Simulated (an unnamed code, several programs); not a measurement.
BaS built on the NiAs prototype, relaxed with r2SCAN in the unnamed code (plane waves, PAW): space group P6_3/mmc (No. 194), hexagonal; a = 4.442 Å, c = 7.789 Å in the conventional setting, 33.28 Å³ an atom. Around Ba lie 6 S at 3.22 Å; around S lie 6 Ba at 3.22 Å. The cell was then scaled with its shape and fractional coordinates held, which makes it stiffer than a relaxed compression. Computed, not measured; no magnetism was allowed, and whether the structure is a known phase isn't checked.

```csv
V (Å³/atom),E (meV/atom)
31.282,17.83
33.279,0.00
34.278,3.80
35.276,14.44
```

(1) Pass a cubic E = c₀ + c₁u + c₂u² + c₃u³, with u = V − 33.529 Å³, through these points.

(2) Where is the minimum, and what bulk modulus follows?

(3) Predict the energy and the pressure at the withheld volume, 32.281 Å³.

Results:

(1) c₀ = 0.24, c₁ = +1.950, c₂ = 3.893, c₃ = -0.2043 (meV and Å³).

(2) dE/du = 0 at u = -0.246, so V₀ = 33.28 Å³. B = V₀ d²E/dV² = 33.28 × (2c₂ + 6c₃u) = 33.28 × 8.087 = 269 meV/Å³, and 1 meV/Å³ is 0.16022 GPa: 43 GPa. A third-order Birch-Murnaghan fit to all five points gives 33.28 Å³ and 43 GPa.

(3) With u = -1.248: E ≈ 4.27 meV and P = −dE/dV ≈ +1.40 GPa. The run gives 4.21 meV and, from its stress, +1.39 GPa.

Timing: 5 of the runs behind this (r2SCAN single point; inputs of 4 atoms) took 4.7 to 4.8 s of wall time each (median 4.7 s), on 2 threads of Arm Neoverse V1. Launch command: `dft run input.yaml --threads 2 --pin off --max-ram 2764MiB --backend cpu --events-out ev --progress --plain --runs-dir out`. The hosts were shared with other jobs. The unnamed code was a development build.
